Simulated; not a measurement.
**A relaxed cell of ZnSe against its rivals**

Atoms and cell were relaxed at zero pressure (-1.3 % in volume from the start). The relaxed cell:

```xyz
4
Lattice="3.9995 0.0000 0.0000 -1.9998 3.4637 0.0000 0.0000 0.0000 6.5705" Properties=species:S:1:pos:R:3 pbc="T T T"
Zn    0.0000    2.3091    0.0029
Zn    1.9998    1.1546    3.2882
Se    0.0000    2.3091    2.4610
Se    1.9998    1.1546    5.7462
```

Space group P6_3mc (No. 186); conventional cell a = 4.000 Å, b = 4.000 Å, c = 6.570 Å, α = 90.00°, β = 90.00°, γ = 120.00°.

Computed with plane-wave PAW DFT: r2SCAN, 500 eV cutoff, 7×7×4 Γ-centred mesh, fermi-dirac occupations of width 0.100 eV. Spin: none; no U, no spin-orbit coupling.

Task: Where does it lie against the elements?

Result: -0.847 eV an atom at 0 K against the elements' lowest computed crystals and the free molecules of gases, with no empirical correction.

Task: Is it stable against splitting into other phases?

Result: Among the phases that we computed and relaxed alike, the lowest mixture with other formulas is 25 % Zn + 75 % ZnSe2 (shares of atoms). The cell lies 521 meV an atom below it, so this formula doesn't split. No lower structure of the same formula is in the table beyond the error of 20 meV, so it is stable at this level.

The start was: a known structure type with other elements put in, at an estimated volume. An invented cell need not be a known compound.

Caveats: differences under 20 meV an atom lie within the error of meshes and cutoff; the relaxation keeps the start's symmetry, so a distorted cell may lie lower.

The run behind this (4 atoms in its input) took 62 s on 2 threads of Arm Neoverse V1. Launch command: `dft run input.yaml --threads 2 --pin off --max-ram 3584MiB --backend cpu --events-out ev --progress --plain --runs-dir out`. The host was shared with other jobs. The program was a development build.
